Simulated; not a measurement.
## Density of states of BeF₂

```
CELL_PARAMETERS angstrom
0.00000 2.28515 2.28515
2.28515 0.00000 2.28515
2.28515 2.28515 0.00000
ATOMIC_POSITIONS crystal
Be 0.00000 0.00000 0.00000
F 0.25000 0.25000 0.25000
F 0.75000 0.75000 0.75000
```

The conventional cell has a = 4.570 Å, b = 4.570 Å, c = 4.570 Å, α = 90.00°, β = 90.00°, γ = 90.00°. Be (atom 1) has 8 F at 1.98 Å as nearest neighbours. F (atom 2) is surrounded by 4 Be at 1.98 Å.

The structure comes from a relaxation in the same program, started in the fluorite type, and has space group Fm-3m. Whether it is a known phase or the ground state wasn't checked.

The calculation used DFT, PBE, all-electron LAPW, scalar-relativistic.

Sampling and basis: a Γ-centred 14×14×14 k mesh, Fermi–Dirac smearing of 0.05 eV, basis error target 0.5 meV/atom, no spin polarisation.

Q: Which of the resolved shells contributes most in the top eV of the valence band?

A: F 2p, with 99 % of all states there; F 2s follows with 0 %.

Q: Tabulate the density of states.

A: States per eV and cell, averaged over 0.6 eV, from -5.8 to 0.0 eV, with energies (bin centres) from the valence-band top; empty bins are left out. The partial columns, the largest 3 alone, are projections on Löwdin-orthogonalised atomic shells (those that the program's projection atoms carry: the occupied ones and, for some elements, an empty d or f shell; other empty shells have no column), summed over atoms of an element. Weights on diffuse s and p shells depend on that basis and aren't pure angular character.
```
E (eV)  total  F 2p  Be 2s  F 2s
  -5.6   1.09  0.97   0.10  0.01
  -5.0   2.08  1.94   0.09  0.02
  -4.4   2.31  2.17   0.06  0.02
  -3.8   2.19  2.08   0.04  0.03
  -3.2   1.90  1.81   0.03  0.02
  -2.6   1.61  1.54   0.02  0.02
  -2.0   1.80  1.75   0.01  0.01
  -1.4   2.14  2.09   0.01  0.01
  -0.8   2.94  2.91   0.00  0.00
  -0.2   1.55  1.55   0.00  0.00
```

Time and hardware: the run behind this (3 atoms in its input) took 24 s of wall time on one thread of Intel Xeon Platinum 8259CL (Skylake/Cascade Lake), with a peak memory of 0.43 GiB. Command: `dft run input.yaml --threads 1 --pin off --max-ram 3072MiB --backend cpu --events-out ev --progress --plain --runs-dir out`. The host was shared, so the time is rough. The program was a development build.
